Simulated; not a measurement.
Method: DFT PBE, scalar-relativistic, plane waves, PAW. Settings: cutoff 420 eV, Γ-centred meshes spaced at most about 0.3 Å⁻¹, and about 0.25 Å⁻¹ or finer for metals (2π included), Gaussian smearing. No spin polarisation.

Each guess is relaxed in cell and atoms at zero pressure, on a coarse mesh first where it starts far from rest and then on a converged one. The steps can't lower the symmetry of the start, but it can rise. Energies are static (0 K, no zero-point motion).

Two unrelaxed guesses for Ge2Sb:

A.

```
Ge Sb
1.0
     3.18814    0.00000    0.00000
    -1.59407    2.76101    0.00000
     0.00000    0.00000    7.80932
Ge Sb
2 1
Direct
  0.33333 0.66667 0.66667
  0.66667 0.33333 0.33333
  0.00000 0.00000 0.00000
```

B.

```
Ge Sb
1.0
     3.16885    0.00000    0.00000
     0.00000    3.16885    0.00000
     0.00000    0.00000    6.05435
Ge Sb
2 1
Direct
  0.50000 0.50000 0.27000
  0.50000 0.50000 0.73000
  0.00000 0.00000 0.00000
```

Question: Which guess leads to the lower structure, and by how much?

Answer: A ends lower, by 10 meV/atom. A: P-3m1 at 22.9 Å³/atom → P-3m1 at 22.7 Å³/atom; B: P4/mmm at 20.3 Å³/atom → P4/mmm at 26.0 Å³/atom. Counting all near atoms (for each partner element, those within 1.25 times its shortest distance or 1.15 times the sum of covalent radii, where it is the nearest in units of that sum or under 1.3; the shortest distance is added where it is long for a bond), the end of A has Ge 12, Sb 12 from 3.2 Å and the end of B has Ge 6, Sb 8. End of A. Conventional cell: a = 3.287 Å, c = 7.276 Å. Ge is surrounded by 3 Ge at 2.79 Å, 3 Sb at 3.23 Å and 6 Ge at 3.29 Å; Sb has 6 Ge at 3.23 Å and 6 Sb at 3.29 Å. End of B. Conventional cell: a = 3.766 Å, c = 5.507 Å. Around Ge lie 2 Ge at 2.69–2.81 Å and 4 Sb at 3.01 Å; Sb is surrounded by 8 Ge at 3.01 Å and 4 Sb at 3.77 Å.

Ends held by symmetry can be saddle points. Neither end is the lowest form computed: that has space group P-3m1 (No. 164) and lies 158 meV/atom below the better end. Even the lowest of the cells shown lies +0.34 eV/atom against the elements. For metals, differences of a few meV/atom aren't resolved. These runs have no spin–orbit coupling, which can matter for Sb. Some structure types and database cells were kept out of the candidates from the start, so a known form may be missing.
